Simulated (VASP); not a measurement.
# CuI in VASP: relaxation of the atoms with PBE+D3(BJ)

Aim: the relaxation of the atoms of CuI with PBE+D3(BJ).

Program: VASP 6.6.1. These are calculated values, not measurements. Logs are shortened: lines on timing, memory, paths and dates and some standing lists are left out, and cuts for length are marked.

## (1) The structure

The cell holds a slab with vacuum, 12 atoms: a = 6.054 Å, b = 4.281 Å, c = 28.842 Å, α = 90.00°, β = 90.00°, γ = 90.00°.

## (2) Relaxation of the atoms, PBE+D3(BJ)

Contents of INCAR:

```
SYSTEM = CuI
PREC = Accurate ; ENCUT = 520
EDIFF = 1E-6 ; ISMEAR = -1
SIGMA = 0.05 ; LREAL = .FALSE.
LASPH = .TRUE. ; NELM = 100
ALGO = Normal ; ISIF = 2
LWAVE = .FALSE. ; LCHARG = .FALSE.
LDIPOL = .TRUE. ; IDIPOL = 3
DIPOL = 0.5 0.5 0.255 ; GGA = PE
IVDW = 12 ; IBRION = 2
NSW = 60 ; EDIFFG = -0.01
```

Contents of KPOINTS:

```
regular mesh
0
G
  4 6 1
  0 0 0
```

Contents of POSCAR:

```
CuI
1.0
    6.0540000000      0.0000000000      0.0000000000
    0.0000000000      4.2808244533      0.0000000000
    0.0000000000      0.0000000000     28.8424733599
Cu I
6 6
Selective dynamics
Direct
    0.0000000000      0.0000000000      0.0693421800  F F F
    0.5000000000      0.5000000000      0.1435526100  F F F
    0.0000000000      0.0000000000      0.2177630300  T T T
    0.5000000000      0.5000000000      0.2919734600  T T T
    0.0000000000      0.0000000000      0.3661838800  T T T
    0.5000000000      0.5000000000      0.4403943100  T T T
    0.7500000000      0.5000000000      0.0693421800  F F F
    0.2500000000      0.0000000000      0.1435526100  F F F
    0.7500000000      0.5000000000      0.2177630300  T T T
    0.2500000000      0.0000000000      0.2919734600  T T T
    0.7500000000      0.5000000000      0.3661838800  T T T
    0.2500000000      0.0000000000      0.4403943100  T T T
```

Potentials or basis: VASP PAW PBE potentials, release 64 (Cu, I).

The run is started by

```bash
cat potpaw_PBE.64/Cu/POTCAR potpaw_PBE.64/I/POTCAR > POTCAR
mpirun -np 8 vasp_std > vasp.out
```

OUTCAR:

```text
SYSTEM = CuI
   PREC = Accurate
   ENCUT = 520
   EDIFF = 1E-6
   ISMEAR = -1
   LREAL = .FALSE.
   LASPH = .TRUE.
   NELM = 100
   ISIF = 2
   GGA = PE
   IVDW = 12
   IBRION = 2
   NSW = 60
   EDIFFG = -0.01
 IVDW          = 12

 ion  position               nearest neighbor table
   1  0.000  0.000  0.069-   7 2.62   7 2.62   8 2.62
   2  0.500  0.500  0.144-   9 2.62   8 2.62   8 2.62   7 2.62
   3  0.000  0.000  0.218-   8 2.62   9 2.62   9 2.62  10 2.62
   4  0.500  0.500  0.292-  11 2.62  10 2.62  10 2.62   9 2.62
   5  0.000  0.000  0.366-  10 2.62  11 2.62  11 2.62  12 2.62
   6  0.500  0.500  0.440-  12 2.62  12 2.62  11 2.62
   7  0.750  0.500  0.069-   1 2.62   1 2.62   2 2.62
   8  0.250  0.000  0.144-   3 2.62   2 2.62   2 2.62   1 2.62
   9  0.750  0.500  0.218-   2 2.62   3 2.62   3 2.62   4 2.62
  10  0.250  0.000  0.292-   5 2.62   4 2.62   4 2.62   3 2.62
  11  0.750  0.500  0.366-   4 2.62   5 2.62   5 2.62   6 2.62
  12  0.250  0.000  0.440-   6 2.62   6 2.62   5 2.62

  LATTYP: Found a simple orthorhombic cell.
 ALAT       =     4.2808244533
 B/A-ratio  =     1.4142135624
 C/A-ratio  =     6.7375977863

  Lattice vectors:

 A1 = (   0.0000000000,  -4.2808244533,   0.0000000000)
 A2 = (   6.0540000000,   0.0000000000,   0.0000000000)
 A3 = (   0.0000000000,   0.0000000000,  28.8424733599)

Analysis of symmetry for initial positions (statically):
=====================================================================
 Subroutine PRICEL returns:
 Original cell was already a primitive cell.

 Routine SETGRP: Setting up the symmetry group for a
 simple orthorhombic supercell.

 Subroutine GETGRP returns: Found  4 space group operations
 (whereof  2 operations were pure point group operations)
 out of a pool of  8 trial point group operations.

The static configuration has the point symmetry C_1h.
 The point group associated with its full space group is C_2v.

Analysis of symmetry for dynamics (positions and initial velocities):
=====================================================================
 Subroutine PRICEL returns:
 Original cell was already a primitive cell.

 Routine SETGRP: Setting up the symmetry group for a
 simple orthorhombic supercell.

 Subroutine GETGRP returns: Found  4 space group operations
 (whereof  2 operations were pure point group operations)
[... 221 lines left out ...]

 dipolmoment           0.000000      0.000000     -0.001275 electrons x Angstroem

--------------------------------------- Ionic step        2  -------------------------------------------

 number of electron     108.0000047 magnetization

------------------------ aborting loop because EDIFF is reached ----------------------------------------
[... 89 lines left out ...]
  FREE ENERGIE OF THE ION-ELECTRON SYSTEM (eV)
  ---------------------------------------------------
  free  energy   TOTEN  =       -35.9563047790 eV

  energy  without entropy=      -35.9563037801  energy(sigma->0) =      -35.95630428

 E-fermi :  -0.0061     XC(G=0):  -4.4415

 val. band max:       -0.5901398253   @ k =   0.0000   0.0000   0.0000
 cond. band min:       0.5720797818   @ k =   0.0000   0.0000   0.0000
 fundamental gap:      1.1622196070
 Fermi energy:        -0.0061424105

 k-point     1 :       0.0000    0.0000    0.0000
  band No.  band energies     occupation
      1     -14.5983      2.00000
      2     -14.3392      2.00000
      3     -14.1253      2.00000
      4     -13.9777      2.00000
      5     -13.6540      2.00000
      6     -13.6503      2.00000
[... 793 lines left out ...]
     63       4.0582      0.00000
     64       4.0760      0.00000

[... ionic steps 4 to 27 ...]

--------------------------------------- Ionic step       28  -------------------------------------------

 number of electron     108.0000037 magnetization

------------------------ aborting loop because EDIFF is reached ----------------------------------------
[... 47 lines left out ...]
 number of electron     108.0000037 magnetization

------------------------ aborting loop because EDIFF is reached ----------------------------------------

 vacuum level on the upper side and lower side of the slab       (xc-potential included)         0.004        -0.110

 Edisp (eV)   -3.46625

 E8    (eV) :    -1.5586

  FORCE on cell =-STRESS in cart. coord.  units (eV):
  Direction    XX          YY          ZZ          XY          YZ          ZX
  --------------------------------------------------------------------------------------
  -------------------------------------------------------------------------------------
  Total      -2.61948    -3.07756    -0.84685     0.00000     0.00000     0.25301
  in kB      -5.61466    -6.59652    -1.81517     0.00000     0.00000     0.54230
  external pressure =       -4.68 kB  Pullay stress =        0.00 kB
[... 33 lines left out ...]
--------------------------------------- Ionic step       30  -------------------------------------------

 number of electron     108.0000033 magnetization

 dipolmoment           0.000000      0.000000      0.016174 electrons x Angstroem

 Free energy of the ion-electron system (eV)
  ---------------------------------------------------
  ext. energy  EPLUGINS =         0.00000000
  ---------------------------------------------------
  free energy    TOTEN  =       -32.73223372 eV

  energy without entropy =      -32.73223341  energy(sigma->0) =      -32.73223357

 E-fermi :   0.0622     XC(G=0):  -4.3940

 val. band max:       -0.5897170736   @ k =   0.0000   0.0000   0.0000
 cond. band min:       0.7038037418   @ k =   0.0000   0.0000   0.0000
 fundamental gap:      1.2935208154
 Fermi energy:         0.0622025389

 k-point     1 :       0.0000    0.0000    0.0000
  band No.  band energies     occupation
      1     -14.6349      2.00000
      2     -14.3538      2.00000
      3     -14.0937      2.00000
      4     -13.9495      2.00000
      5     -13.7893      2.00000
      6     -13.5337      2.00000
[... 793 lines left out ...]
     63       4.1065      0.00000
     64       4.2664      0.00000

------------------------ aborting loop because EDIFF is reached ----------------------------------------

 vacuum level on the upper side and lower side of the slab       (xc-potential included)        -0.000        -0.113

 Edisp (eV)   -3.46718

 E8    (eV) :    -1.5591

  FORCE on cell =-STRESS in cart. coord.  units (eV):
  Direction    XX          YY          ZZ          XY          YZ          ZX
  --------------------------------------------------------------------------------------
  -------------------------------------------------------------------------------------
  Total      -2.39386    -2.82937    -0.63617     0.00000     0.00000     0.25940
  in kB      -5.13105    -6.06454    -1.36358     0.00000     0.00000     0.55600
  external pressure =       -4.19 kB  Pullay stress =        0.00 kB
[... 27 lines left out ...]
  FREE ENERGIE OF THE ION-ELECTRON SYSTEM (eV)
  ---------------------------------------------------
  free  energy   TOTEN  =       -36.1994166237 eV

  energy  without entropy=      -36.1994163071  energy(sigma->0) =      -36.19941647

 reached required accuracy - stopping structural energy minimisation

 vacuum level on the upper side and lower side of the slab         4.035         3.916
```

CONTCAR:

```text
CuI
   1.00000000000000
     6.0540000000000003    0.0000000000000000    0.0000000000000000
     0.0000000000000000    4.2808244533000002    0.0000000000000000
     0.0000000000000000    0.0000000000000000   28.8424733599000014
  Cu              I
     6     6
Selective dynamics
Direct
[... 13 lines left out ...]
  0.00000000E+00  0.00000000E+00  0.00000000E+00
  0.00000000E+00  0.00000000E+00  0.00000000E+00
  0.00000000E+00  0.00000000E+00  0.00000000E+00
  0.00000000E+00  0.00000000E+00  0.00000000E+00
  0.00000000E+00  0.00000000E+00  0.00000000E+00
  0.00000000E+00  0.00000000E+00  0.00000000E+00
  0.00000000E+00  0.00000000E+00  0.00000000E+00
  0.00000000E+00  0.00000000E+00  0.00000000E+00
  0.00000000E+00  0.00000000E+00  0.00000000E+00
  0.00000000E+00  0.00000000E+00  0.00000000E+00
  0.00000000E+00  0.00000000E+00  0.00000000E+00
  0.00000000E+00  0.00000000E+00  0.00000000E+00
```

Run time: 53 min. Hardware: 8 MPI ranks of Intel Xeon Platinum 8488C (Sapphire Rapids), shared host; peak memory 0.34 GiB.

What came out:

- Free energy: -36.1994 eV
- Energy gained by relaxing: 33.6 meV/atom
- Ionic steps: 30
- Band gap on the k mesh: 1.29 eV, direct
- Dispersion energy per atom: -0.289 eV

Step by step:
```tsv
step	energy change (eV)	largest force (eV/Å)	pressure (GPa)
1	0.0000	0.9266	-0.86
2	-0.0539	0.9264	-0.84
3	-0.1601	0.9258	-0.77
4	-0.1679	0.9241	-0.61
5	-0.1902	0.9248	-0.65
6	-0.2559	0.9252	-0.71
7	-0.3155	0.9257	-0.83
8	-0.3609	0.9263	-0.76
9	-0.3644	0.9264	-0.78
10	-0.3724	0.9264	-0.74
11	-0.3726	0.9264	-0.71
12	-0.3784	0.9263	-0.75
13	-0.3795	0.9263	-0.74
14	-0.3850	0.9261	-0.70
15	-0.3912	0.9255	-0.62
16	-0.3960	0.9252	-0.59
17	-0.3972	0.9249	-0.56
18	-0.3992	0.9248	-0.54
19	-0.3996	0.9246	-0.52
20	-0.4010	0.9246	-0.53
21	-0.4014	0.9246	-0.52
22	-0.4023	0.9241	-0.50
23	-0.4023	0.9242	-0.49
24	-0.4027	0.9237	-0.48
25	-0.4028	0.9238	-0.47
26	-0.4030	0.9238	-0.45
27	-0.4030	0.9237	-0.47
28	-0.4031	0.9239	-0.46
29	-0.4031	0.9239	-0.47
30	-0.4032	0.9238	-0.42
```

Final structure:
```
CELL_PARAMETERS angstrom
6.05400 0.00000 0.00000
0.00000 4.28082 0.00000
0.00000 0.00000 28.84247
ATOMIC_POSITIONS crystal
Cu 0.00000 0.00000 0.06934
Cu 0.50000 0.50000 0.14355
Cu 0.99508 0.00000 0.21646
Cu 0.50211 0.50000 0.28994
Cu 0.02173 0.00000 0.36301
Cu 0.41462 0.50000 0.40647
I 0.75000 0.50000 0.06934
I 0.25000 0.00000 0.14355
I 0.75273 0.50000 0.21624
I 0.25795 0.00000 0.28785
I 0.76941 0.50000 0.36015
I 0.24993 0.00000 0.43863
```

Caveat: spin-orbit coupling is left out, which moves the levels of the heavy elements. PBE gaps usually lie below the measured ones, often by a third to a half.
